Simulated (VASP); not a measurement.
# Si3C (an interface model) in VASP: further runs

Runs on Si3C (an interface model). Level: LDA. Tasks: relaxation of cell and atoms, electrostatic potential.

All numbers are computed with VASP 6.6.1; they aren't measurements. Logs are shortened: lines on timing, memory, paths and dates and some standing lists are left out, and cuts for length are marked.

## Step 1: The structure

The cell holds a interface, 32 atoms: a = 3.464 Å, b = 4.899 Å, c = 28.164 Å, α = 90.00°, β = 90.00°, γ = 90.00°.

## Step 2: Relaxation of cell and atoms, LDA

The input, INCAR:

```
SYSTEM = Si3C
PREC     = Accurate       ! precision mode
ENCUT    = 600            ! plane-wave cutoff, eV
EDIFF    = 1E-7           ! SCF threshold, eV
ISMEAR   = 0              ! smearing method
SIGMA    = 0.05           ! smearing width, eV
LREAL    = .FALSE.        ! projectors in reciprocal space
LASPH    = .TRUE.         ! aspherical terms in the spheres
NELM     = 100            ! most SCF steps
ALGO     = Fast           ! electronic algorithm
ISIF     = 3              ! what is computed and relaxed
LWAVE    = .FALSE.        ! write WAVECAR
LCHARG   = .FALSE.        ! write CHGCAR
GGA      = CA             ! functional
IBRION   = 2              ! ionic algorithm
NSW      = 60             ! ionic steps
EDIFFG   = -0.02          ! ionic threshold
LATTICE_CONSTRAINTS= .FALSE. .FALSE. .TRUE.
KPAR     = 8
```

The input, KPOINTS:

```
Automatic mesh
0
G
  6 4 1
  0 0 0
```

The input, POSCAR:

```
Si3C
1.0
    3.4640085065      0.0000000000      0.0000000000
    0.0000000000      4.8988478100      0.0000000000
    0.0000000000      0.0000000000     28.1644907471
Si C
24 8
Direct
    0.0000000000      0.0000000000      0.0000000000
    0.5000000000      0.5000000000      0.0775546759
    0.0000000000      0.2500000000      0.0775546759
    0.5000000000      0.7500000000      0.0000000000
    0.0000000000      0.0000000000      0.1551093519
    0.5000000000      0.5000000000      0.2326640278
    0.0000000000      0.2500000000      0.2326640278
    0.5000000000      0.7500000000      0.1551093519
    0.0000000000      0.0000000000      0.3102187038
    0.5000000000      0.5000000000      0.3877733797
    0.0000000000      0.2500000000      0.3877733797
    0.5000000000      0.7500000000      0.3102187038
    0.0000000000      0.0000000000      0.4653280557
    0.5000000000      0.5000000000      0.5428827316
    0.0000000000      0.2500000000      0.5428827316
    0.5000000000      0.7500000000      0.4653280557
    0.0000000000      0.0000000000      0.6204374076
    0.5000000000      0.5000000000      0.6678827316
    0.0000000000      0.0000000000      0.7153280557
    0.5000000000      0.5000000000      0.7627733797
    0.0000000000      0.0000000000      0.8102187038
    0.5000000000      0.5000000000      0.8576640278
    0.0000000000      0.0000000000      0.9051093519
    0.5000000000      0.5000000000      0.9525546759
    0.0000000000      0.2500000000      0.6678827316
    0.5000000000      0.7500000000      0.6204374076
    0.0000000000      0.2500000000      0.7627733797
    0.5000000000      0.7500000000      0.7153280557
    0.0000000000      0.2500000000      0.8576640278
    0.5000000000      0.7500000000      0.8102187038
    0.0000000000      0.2500000000      0.9525546759
    0.5000000000      0.7500000000      0.9051093519
```

Potentials or basis: VASP PAW LDA potentials, release 64 (Si, C).

Launch:

```
$ cat potpaw_LDA.64/Si/POTCAR potpaw_LDA.64/C/POTCAR > POTCAR
$ mpirun -np 8 vasp_std > vasp.out
```

OUTCAR:

```text
SYSTEM = Si3C
   PREC = Accurate
   ENCUT = 600
   EDIFF = 1E-7
   ISMEAR = 0
   LREAL = .FALSE.
   LASPH = .TRUE.
   NELM = 100
   ISIF = 3
   GGA = CA
   IBRION = 2
   NSW = 60
   EDIFFG = -0.02

 ion  position               nearest neighbor table
   1  0.000  0.000  0.000-  31 1.81   4 2.12   4 2.12   3 2.50  23 2.67
   2  0.500  0.500  0.078-   3 2.12   3 2.12   4 2.50   8 2.50
   3  0.000  0.250  0.078-   2 2.12   2 2.12   1 2.50   5 2.50
   4  0.500  0.750  0.000-  24 1.81   1 2.12   1 2.12   2 2.50
   5  0.000  0.000  0.155-   8 2.12   8 2.12   7 2.50   3 2.50
   6  0.500  0.500  0.233-   7 2.12   7 2.12   8 2.50  12 2.50
   7  0.000  0.250  0.233-   6 2.12   6 2.12   5 2.50   9 2.50
   8  0.500  0.750  0.155-   5 2.12   5 2.12   6 2.50   2 2.50
   9  0.000  0.000  0.310-  12 2.12  12 2.12  11 2.50   7 2.50
  10  0.500  0.500  0.388-  11 2.12  11 2.12  12 2.50  16 2.50
  11  0.000  0.250  0.388-  10 2.12  10 2.12   9 2.50  13 2.50
  12  0.500  0.750  0.310-   9 2.12   9 2.12  10 2.50   6 2.50
  13  0.000  0.000  0.465-  16 2.12  16 2.12  15 2.50  11 2.50
  14  0.500  0.500  0.543-  15 2.12  15 2.12  16 2.50  26 2.50
  15  0.000  0.250  0.543-  14 2.12  14 2.12  13 2.50  17 2.50
  16  0.500  0.750  0.465-  13 2.12  13 2.12  14 2.50  10 2.50
  17  0.000  0.000  0.620-  25 1.81  26 2.12  26 2.12  15 2.50  19 2.67
  18  0.500  0.500  0.668-  26 1.81  28 1.81  25 2.12  25 2.12  20 2.67
  19  0.000  0.000  0.715-  27 1.81  25 1.81  28 2.12  28 2.12  17 2.67  21 2.67
  20  0.500  0.500  0.763-  28 1.81  30 1.81  27 2.12  27 2.12  18 2.67  22 2.67
  21  0.000  0.000  0.810-  29 1.81  27 1.81  30 2.12  30 2.12  19 2.67  23 2.67
  22  0.500  0.500  0.858-  30 1.81  32 1.81  29 2.12  29 2.12  20 2.67  24 2.67
  23  0.000  0.000  0.905-  31 1.81  29 1.81  32 2.12  32 2.12   1 2.67  21 2.67
  24  0.500  0.500  0.953-  32 1.81   4 1.81  31 2.12  31 2.12  22 2.67
  25  0.000  0.250  0.668-  17 1.81  19 1.81  18 2.12  18 2.12
  26  0.500  0.750  0.620-  18 1.81  17 2.12  17 2.12  14 2.50
  27  0.000  0.250  0.763-  19 1.81  21 1.81  20 2.12  20 2.12
  28  0.500  0.750  0.715-  20 1.81  18 1.81  19 2.12  19 2.12
  29  0.000  0.250  0.858-  21 1.81  23 1.81  22 2.12  22 2.12
  30  0.500  0.750  0.810-  22 1.81  20 1.81  21 2.12  21 2.12
  31  0.000  0.250  0.953-  23 1.81   1 1.81  24 2.12  24 2.12
  32  0.500  0.750  0.905-  24 1.81  22 1.81  23 2.12  23 2.12

  LATTYP: Found a simple orthorhombic cell.
 ALAT       =     3.4640085065
 B/A-ratio  =     1.4142135624
 C/A-ratio  =     8.1306066929

  Lattice vectors:

 A1 = (   3.4640085065,   0.0000000000,   0.0000000000)
 A2 = (   0.0000000000,   4.8988478100,   0.0000000000)
 A3 = (   0.0000000000,   0.0000000000,  28.1644907471)

Analysis of symmetry for initial positions (statically):
=====================================================================
 Subroutine PRICEL returns:
 Original cell was already a primitive cell.

 Routine SETGRP: Setting up the symmetry group for a
 simple orthorhombic supercell.

 Subroutine GETGRP returns: Found  2 space group operations
 (whereof  2 operations were pure point group operations)
 out of a pool of  8 trial point group operations.

The static configuration has the point symmetry C_1h.

Analysis of symmetry for dynamics (positions and initial velocities):
=====================================================================
 Subroutine PRICEL returns:
 Original cell was already a primitive cell.

 Routine SETGRP: Setting up the symmetry group for a
 simple orthorhombic supercell.

 Subroutine GETGRP returns: Found  2 space group operations
 (whereof  2 operations were pure point group operations)
 out of a pool of  8 trial point group operations.

The dynamic configuration has the point symmetry C_1h.

 Subroutine INISYM returns: Found  2 space group operations
 (whereof  2 operations are pure point group operations),
 and found     1 'primitive' translations

----------------------------------------------------------------------------------------

[... 42 lines left out ...]
  Fermi-wavevector in a.u.,A,eV,Ry     =   1.055245  1.994124 15.150653  1.113542
  Thomas-Fermi vector in A             =   2.190436
   LORBIT       =      0    0 simple, 1 ext, 2 COOP (PROOUT), +10 PAW based schemes
   GGA     = CA    functional components
   LHFCALC =     F    Hartree Fock is set to
   AEXX    =    0.0000 exact exchange contribution
   IVDW    =     0    specifies the selected vdW correction
   LEPSILON=     F    determine dielectric tensor
   LRPA    =     F    only Hartree local field effects (RPA)
 conjugate gradient relaxation of ions
 non-spin polarized calculation
 RMM-DIIS sequential band-by-band and
 Gauss-broadening in eV      SIGMA  =   0.05
  energy-cutoff  :      600.00
  volume of cell :      477.94
 maximum number of plane-waves:     16058
 NGX is ok and might be reduce to    28
   NGX = 13   NGY = 19   NGZ =113

--------------------------------------- Ionic step        1  -------------------------------------------

 number of electron     128.0000002 magnetization

 Free energy of the ion-electron system (eV)
  ---------------------------------------------------
  ext. energy  EPLUGINS =         0.00000000
  ---------------------------------------------------
  free energy    TOTEN  =      -207.02406749 eV

  energy without entropy =     -207.02012539  energy(sigma->0) =     -207.02209644

------------------------ aborting loop because EDIFF is reached ----------------------------------------

  FORCE on cell =-STRESS in cart. coord.  units (eV):
  Direction    XX          YY          ZZ          XY          YZ          ZX
  --------------------------------------------------------------------------------------
  -------------------------------------------------------------------------------------
  Total       14.4335420     -2.2406181     39.7399096      0.0000000      9.2346695      0.0000000
  in kB       48.3847725     -7.5111013    133.2179226      0.0000000     30.9568770      0.0000000
  external PRESSURE =      58.0305313 kB  Pullay stress =       0.0000000 kB
[... 179 lines left out ...]
  FREE ENERGIE OF THE ION-ELECTRON SYSTEM (eV)
  ---------------------------------------------------
  free  energy   TOTEN  =      -213.2389669987 eV

  energy  without entropy=     -213.2315176638  energy(sigma->0) =     -213.23524233

[... ionic steps 4 to 45 ...]

--------------------------------------- Ionic step       46  -------------------------------------------

 number of electron     128.0000002 magnetization

------------------------ aborting loop because EDIFF is reached ----------------------------------------
[... 127 lines left out ...]
--------------------------------------- Ionic step       48  -------------------------------------------

 number of electron     128.0000002 magnetization

 Free energy of the ion-electron system (eV)
  ---------------------------------------------------
  ext. energy  EPLUGINS =         0.00000000
  ---------------------------------------------------
  free energy    TOTEN  =      -218.06737291 eV

  energy without entropy =     -218.06306234  energy(sigma->0) =     -218.06521763

 E-fermi :   7.2415     XC(G=0): -10.3986

 val. band max:        7.2159222306   @ k =   0.1667   0.2500   0.0000
 cond. band min:       7.3181830291   @ k =   0.5000   0.0000   0.0000
 fundamental gap:      0.1022607984
 Fermi energy:         7.2415017201

 k-point     1 :       0.0000    0.0000    0.0000
  band No.  band energies     occupation
      1      -7.9389      2.00000
      2      -7.6085      2.00000
      3      -6.9546      2.00000
      4      -6.1028      2.00000
      5      -5.4229      2.00000
      6      -5.1292      2.00000
[... 937 lines left out ...]
     75      10.0574      0.00000
     76      10.0581      0.00000
 [bands above 76 left out]

------------------------ aborting loop because EDIFF is reached ----------------------------------------

  FORCE on cell =-STRESS in cart. coord.  units (eV):
  Direction    XX          YY          ZZ          XY          YZ          ZX
  --------------------------------------------------------------------------------------
  -------------------------------------------------------------------------------------
  Total      -31.7604055    -32.1290877     -0.0229524      0.0000000      0.0166967      0.0000000
  in kB     -105.2421147   -106.4637900     -0.0760558      0.0000000      0.0553265      0.0000000
  external PRESSURE =     -70.5939868 kB  Pullay stress =       0.0000000 kB
[... 47 lines left out ...]
  FREE ENERGIE OF THE ION-ELECTRON SYSTEM (eV)
  ---------------------------------------------------
  free  energy   TOTEN  =      -218.0673729110 eV

  energy  without entropy=     -218.0630623435  energy(sigma->0) =     -218.06521763

 reached required accuracy - stopping structural energy minimisation
```

Run time: 77 min. Hardware: 8 MPI ranks of Intel Xeon Platinum 8488C (Sapphire Rapids), shared host; peak memory 0.77 GiB.

What came out:

- Free energy: -218.0674 eV
- Relaxed volume: 15.11 Å³/atom
- Relaxed cell: a = 3.464 Å, b = 4.899 Å, c = 28.493 Å, α = 90.00°, β = 90.00°, γ = 90.00°
- Space group after relaxing (to 0.05 Å): Pmn2_1 (No. 31)
- Energy gained by relaxing: 345.1 meV/atom
- Ionic steps: 48
- Pressure after relaxing: -7.1 GPa
- Largest force after relaxing: 0.020 eV/Å
- Band gap on the k mesh: none (metal or under the smearing width)

Forces on the atoms (eV/Å):
```
Si   0.000  0.016 -0.001
Si   0.000  0.001 -0.012
Si   0.000 -0.001  0.007
Si   0.000 -0.013 -0.006
Si   0.000  0.004  0.001
Si   0.000 -0.002 -0.015
Si   0.000  0.005 -0.009
Si   0.000 -0.010  0.009
Si   0.000  0.015 -0.007
Si   0.000  0.005 -0.013
Si   0.000 -0.003 -0.007
Si   0.000 -0.002  0.009
Si   0.000  0.003 -0.004
Si   0.000  0.008  0.014
Si   0.000 -0.007  0.000
Si   0.000 -0.007  0.001
Si   0.000 -0.002  0.000
Si   0.000 -0.003 -0.005
Si   0.000  0.007 -0.012
Si   0.000 -0.004 -0.006
Si   0.000  0.002  0.015
Si   0.000 -0.001  0.020
Si   0.000  0.001  0.012
Si   0.000  0.002 -0.006
C    0.000  0.003  0.011
C    0.000 -0.002 -0.011
C    0.000  0.001  0.003
C    0.000 -0.002  0.018
C    0.000 -0.011 -0.010
C    0.000 -0.006 -0.006
C    0.000  0.004  0.013
C    0.000 -0.003 -0.003
```

Step by step:
| step | energy change (eV) | largest force (eV/Å) | pressure (GPa) | volume (Å³) |
| --- | --- | --- | --- | --- |
| 1 | 0.0000 | 13.5870 | 5.80 | 477.94 |
| 3 | -6.2149 | 4.0192 | -5.98 | 493.28 |
| 5 | -8.1998 | 2.3606 | -9.28 | 491.35 |
| 7 | -8.8673 | 2.0493 | -10.61 | 495.42 |
| 9 | -9.5220 | 1.0603 | -10.31 | 497.90 |
| 11 | -10.0008 | 1.8109 | -7.09 | 486.16 |
| 13 | -10.3747 | 1.0557 | -7.16 | 484.42 |
| 15 | -10.6107 | 0.7740 | -8.31 | 488.02 |
| 17 | -10.7971 | 0.9728 | -7.28 | 484.45 |
| 19 | -10.9333 | 0.6547 | -7.12 | 484.21 |
| 21 | -10.9945 | 0.3061 | -7.25 | 484.36 |
| 23 | -11.0124 | 0.1460 | -6.92 | 482.91 |
| 25 | -11.0195 | 0.1001 | -7.04 | 483.42 |
| 27 | -11.0244 | 0.0803 | -7.15 | 483.92 |
| 29 | -11.0275 | 0.0945 | -6.99 | 483.25 |
| 31 | -11.0322 | 0.0941 | -7.02 | 483.29 |
| 33 | -11.0357 | 0.0835 | -7.10 | 483.69 |
| 35 | -11.0380 | 0.0701 | -7.00 | 483.34 |
| 37 | -11.0394 | 0.0561 | -7.06 | 483.53 |
| 39 | -11.0405 | 0.0416 | -7.07 | 483.56 |
| 41 | -11.0413 | 0.0407 | -6.99 | 483.25 |
| 43 | -11.0420 | 0.0425 | -7.05 | 483.48 |
| 45 | -11.0426 | 0.0419 | -7.09 | 483.61 |
| 47 | -11.0430 | 0.0344 | -7.05 | 483.44 |
| 48 | -11.0433 | 0.0198 | -7.06 | 483.51 |

Final structure:
```yaml
crystal:
  lattice:
    - [3.46401, 0.00000, 0.00000]
    - [0.00000, 4.89885, 0.00000]
    - [0.00000, 0.00000, 28.49274]
  atoms:
    - { symbol: Si, position: [0.00000, 0.04346, 0.01856] }
    - { symbol: Si, position: [0.50000, 0.54601, 0.09862] }
    - { symbol: Si, position: [0.00000, 0.24701, 0.09299] }
    - { symbol: Si, position: [0.50000, 0.74231, 0.02565] }
    - { symbol: Si, position: [0.00000, 0.04734, 0.16716] }
    - { symbol: Si, position: [0.50000, 0.54716, 0.24401] }
    - { symbol: Si, position: [0.00000, 0.24972, 0.24090] }
    - { symbol: Si, position: [0.50000, 0.75237, 0.17106] }
    - { symbol: Si, position: [0.00000, 0.04671, 0.31420] }
    - { symbol: Si, position: [0.50000, 0.54686, 0.39097] }
    - { symbol: Si, position: [0.00000, 0.25206, 0.38707] }
    - { symbol: Si, position: [0.50000, 0.74968, 0.31730] }
    - { symbol: Si, position: [0.00000, 0.04603, 0.45949] }
    - { symbol: Si, position: [0.50000, 0.54370, 0.53931] }
    - { symbol: Si, position: [0.00000, 0.24261, 0.53236] }
    - { symbol: Si, position: [0.50000, 0.74733, 0.46498] }
    - { symbol: Si, position: [0.00000, 0.96069, 0.59761] }
    - { symbol: Si, position: [0.50000, 0.47514, 0.64709] }
    - { symbol: Si, position: [0.00000, 0.97992, 0.70005] }
    - { symbol: Si, position: [0.50000, 0.48073, 0.75250] }
    - { symbol: Si, position: [0.00000, 0.98076, 0.80526] }
    - { symbol: Si, position: [0.50000, 0.48015, 0.85772] }
    - { symbol: Si, position: [0.00000, 0.97522, 0.91068] }
    - { symbol: Si, position: [0.50000, 0.46075, 0.96027] }
    - { symbol: C, position: [0.00000, 0.23129, 0.64718] }
    - { symbol: C, position: [0.50000, 0.73948, 0.59691] }
    - { symbol: C, position: [0.00000, 0.22914, 0.75258] }
    - { symbol: C, position: [0.50000, 0.72816, 0.69961] }
    - { symbol: C, position: [0.00000, 0.22837, 0.85815] }
    - { symbol: C, position: [0.50000, 0.72930, 0.80519] }
    - { symbol: C, position: [0.00000, 0.23923, 0.96093] }
    - { symbol: C, position: [0.50000, 0.73132, 0.91062] }
```

Levels at points of the mesh, in eV from the Fermi level:
```
           k point  band 61  band 62  band 63  band 64  band 65  band 66  band 67  band 68
(0.00, 0.00, 0.00)    -0.27    -0.13    -0.05     0.12     0.42     0.60     0.86     0.87
(0.50, 0.00, 0.00)    -2.60    -2.59    -1.88    -1.88     0.08     0.08     0.64     0.64
(0.00, 0.50, 0.00)    -0.48    -0.48    -0.33    -0.33     0.80     0.80     1.31     1.31
(0.50, 0.50, 0.00)    -1.78    -1.78    -1.35    -1.35     0.92     0.93     2.09     2.09
```

[end of part 1 of 2]
